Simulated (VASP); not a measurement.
# MgO: relaxation of the cell

MgO, Fm-3m (no. 225), 2 atoms in the cell. R2SCAN; PAW potentials Mg_sv_GW, O_GW (PBE set).

What the run is for: choice of potentials; Relaxation passes: 2.

## Input

INCAR.step1:
```
SYSTEM = MgO
METAGGA = R2SCAN ; ISMEAR = 0
SIGMA = 0.03 ; LWAVE = .FALSE.
LCHARG = .FALSE. ; NSW = 60
PREC = Accurate ; LASPH = .TRUE.
LREAL = .FALSE. ; ALGO = Normal
EDIFF = 1E-7 ; NELM = 120
GGA_COMPAT = .FALSE. ; IBRION = 2
ISIF = 3 ; EDIFFG = -0.005
NELMIN = 4 ; ENCUT = 710
EFERMI = MIDGAP ; LMIXTAU = .TRUE.
```

INCAR.step3, as INCAR.step1 but for:
```
- NSW = 60
- IBRION = 2
- ISIF = 3
- EDIFFG = -0.005
- NELMIN = 4
+ ISIF = 2
```

KPOINTS:
```
k-points
0
Gamma
  9 9 9
```

POSCAR.step1:
```
MgO
1.0
    0.0000000000      2.0970013927      2.0970013927
    2.0970013927      0.0000000000      2.0970013927
    2.0970013927      2.0970013927      0.0000000000
Mg O
1 1
Direct
    0.0000000000      0.0000000000      0.0000000000
    0.5000000000      0.5000000000      0.5000000000
```

Commands (each step's output is kept before the next begins):
```
cat potpaw_PBE.64/Mg_sv_GW/POTCAR potpaw_PBE.64/O_GW/POTCAR > POTCAR
cp INCAR.step1 INCAR
cp POSCAR.step1 POSCAR
mpirun -np 1 vasp_std > vasp.out
cp CONTCAR POSCAR
mpirun -np 1 vasp_std > vasp.out
cp CONTCAR POSCAR
cp INCAR.step3 INCAR
mpirun -np 1 vasp_std > vasp.out
```

## Result

- Volume (A^3): 18.474
- Pressure left (GPa): -0.07
- Ionic steps: 3
- SCF steps in all: 79

Ionic steps, the passes one after another, each with its plane waves set up anew:

| Step | Energy (eV) | Volume (A^3/atom) | Pressure (GPa) | SCF steps |
|---|---|---|---|---|
| 1 | -30.32737 | 9.2214 | 0.20 | 22 |
| 2 | -30.32740 | 9.2370 | -0.08 | 13 |
| 3 | -30.32768 | 9.2370 | -0.07 | 22 |

The volume after each pass is 9.2370, 9.2370 A^3/atom.

VASP 6.6.1 took 329 s on 1 core (Intel Xeon Platinum 8375C @ 2.90GHz (Ice Lake)), a shared host.
